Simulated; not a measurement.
Input

```yaml
crystal:
  lattice:
    - [0.0, 3.4124057712, 3.4124057712]
    - [3.4124057712, 0.0, 3.4124057712]
    - [3.4124057712, 3.4124057712, 0.0]
  atoms:
    - { symbol: "Y", position: [0.125, 0.125, 0.125] }
    - { symbol: "Y", position: [0.875, 0.875, 0.875] }
hamiltonian:
  xc: pbesol
  pseudopotentials:
    kind: paw
    paw:
      "Y": "pseudopotentials/Y.paw"
basis:
  ecutwfc: 420
  fft_grid_basis: typed
kpoints:
  mp_grid: { grid: [13, 13, 13], shift: [0, 0, 0] }
magnetization:
  spin_polarized: false
scf:
  occupations: { method: fermi_dirac, width: 0.1 }
output:
  write_density: true
  write_potential: true
  elf: true
  volumetric_format: npy
```

Output

```
Warning: the record states the generating functional pbe (its physics header spells it `PBE`), which answers neither for hamiltonian.xc's functional nor for the pbesol family's — results may be inconsistent (PPs are generated against a specific XC)
Engine: dft, aarch64-unknown-linux-gnu
Pseudopotentials: kind: paw
Pseudopotential: Y, paw, valence charge 11, recommended cutoff 420 eV (normal) 
Functional definition: PBEsol
  exchange = pbesol_x
  correlation = pbesol_c
Crystal: 2 atoms, lattice volume = 79.472 Å³
Basis set: ecut = 420 eV, 1471 PW (Γ)
Bands: 15, of which v1, the nominal top of the filled ones, is band 11 counted from 1 (10 counted from 0)
Symmetry: 48 space group operations
Space group: Fd-3m (ITA 227), of the structure as read, at distance tolerance 4.3e-5 Å
k-points: 84 of 2197
Non-local potential: Y, projectors of the file, l = 0: 3, l = 1: 2, l = 2: 2, l = 3: 1
PAW form: soft (Blöchl's): semilocal exchange-correlation on the pseudo side does not see the compensation charge
PAW frozen core: Y, regenerated for the run's functional, and the local potential with it (the file was generated under x = pbe(κ = 0.804, μ = 0.2195149727645171), c = pbe(β = 0.06672455060314922))
PAW one-centre angular grid: Y, 590 points (default); XC on 64 Gauss nodes
Initial density: superposition of atomic densities (neutral atoms: chi_scale 0, normalization atom), corrected by the library's trained network
Initial wavefunctions: pseudopotential atomic-orbital guess
Functional: x = pbesol(κ = 0.804, μ = 0.12345679012345678), c = pbesol(β = 0.046)
SCF iter   1: F=—  HF=-7586.200978 eV  |F-HF|=—  |Δ(HF+E_count)|=         —  Δρ=4.22e-3  dr2=1.66e-2  ethr=1.77e-3  ⟨swp⟩=5.3  Hψ=13346  notcnv=0
automatic band count: the SCF goes on with 19 bands, as 15 were too few: the levels above may hold too much charge
SCF iter   2: F=—  HF=-7586.198047 eV  |F-HF|=—  |Δ(HF+E_count)|=   2.93e-3  Δρ=2.37e-3  dr2=5.83e-3  ethr=7.53e-5  ⟨swp⟩=1.2  Hψ=2314  notcnv=0
SCF iter   3: F=—  HF=-7586.197298 eV  |F-HF|=—  |Δ(HF+E_count)|=   7.49e-4  Δρ=3.76e-4  dr2=2.73e-4  ethr=2.65e-5  ⟨swp⟩=2.0  Hψ=1855  notcnv=0
SCF iter   4: F=—  HF=-7586.197253 eV  |F-HF|=—  |Δ(HF+E_count)|=   4.49e-5  Δρ=1.30e-4  dr2=1.44e-5  ethr=1.24e-6  ⟨swp⟩=2.0  Hψ=1855  notcnv=0
SCF iter   5: F=—  HF=-7586.197255 eV  |F-HF|=—  |Δ(HF+E_count)|=   2.15e-6  Δρ=3.06e-5  dr2=7.45e-7  ethr=6.53e-8  ⟨swp⟩=1.0  Hψ=1601  notcnv=0
SCF iter   6: F=-7586.197255 eV  HF=-7586.197255 eV  |F-HF|=1.97e-10  |Δ(HF+E_count)|=   3.04e-7  Δρ=3.66e-6  dr2=5.69e-9  ethr=4.55e-10  ⟨swp⟩=4.0  Hψ=4910  notcnv=0
SCF 1 converged in 6 iterations: F = -7586.197255 eV  dr2 = 5.69e-9
SCF converged after 6 iterations
Free energy (F): -7586.197255 eV
Harris-Foulkes:  -7586.197255 eV  (|F-HF|=1.97e-10)
Internal energy: -7586.069501 eV  (E = F + TS)
E sigma→0 (E₀):  -7586.133378 eV
Entropy (-TS):   -0.127754 eV (-63.877 meV/atom)
Fermi energy:    6.845785 eV
--- Per-component energies (eV) ---
  E_band       = -302.325768
  E_kinetic    = 612.184908
  E_local      = -1564.120094  (includes V_loc(G=0)·N_el)
  E_nonlocal   = 106.111678
  E_hartree    = 523.870342
  E_xc         = -341.653621
  E_vxc        = -394.174494  (∫ρ·V_xc dr)
  E_paw        = -5547.524367  (= ΣΔE_a)
  E_vpaw       = -110.070421  (= ΣTr[D̂ρ^β])
  E_aug_tail   = 0.000005  (compensation charges beyond the density's cutoff)
  E_ewald      = -1375.235899
  E_core_change = 0.297546  (= ΣΔE_core)
  E_smearing   = -0.127754  (= −TS)
  E_closure    = -0.000000  (closes the sum)
  Σ components = -7586.197255   (vs F -7586.197255, Δ=0.00e0)
--- Band table (eV; the first three rows and the last of 84) ---
  k-point 0: bands = ["-36.2335", "-35.8428", "-16.5136", "-16.5136", "-16.5136", "-15.7492", "-15.7492", "-15.7492", "3.1571", "6.7438", "6.7438", "7.3855", "7.3855", "7.3855", "9.0578", "9.0578", "9.0578", "12.3676", "12.3676"]
  k-point 1: bands = ["-36.2294", "-35.8471", "-16.5193", "-16.5193", "-16.5134", "-15.7499", "-15.7430", "-15.7430", "3.2328", "6.6914", "6.6914", "7.3747", "7.4791", "7.4791", "8.8896", "9.0436", "9.0436", "12.3453", "12.3453"]
  k-point 2: bands = ["-36.2174", "-35.8597", "-16.5348", "-16.5348", "-16.5133", "-15.7516", "-15.7263", "-15.7263", "3.4542", "6.6077", "6.6077", "7.3534", "7.6567", "7.6567", "8.4545", "9.0331", "9.0331", "12.2746", "12.2746"]
  k-point 83: bands = ["-36.0582", "-36.0230", "-16.7039", "-16.6879", "-16.1848", "-16.0865", "-15.5653", "-15.5511", "5.7215", "5.7914", "6.7100", "7.0784", "7.7733", "8.0039", "8.2143", "8.5045", "10.6262", "10.8716", "11.5707"]
```

The run behind this (2 atoms in its input) took 3.9 s of wall time on 2 threads of Arm Neoverse V2. The host was shared, and the program was a development build.
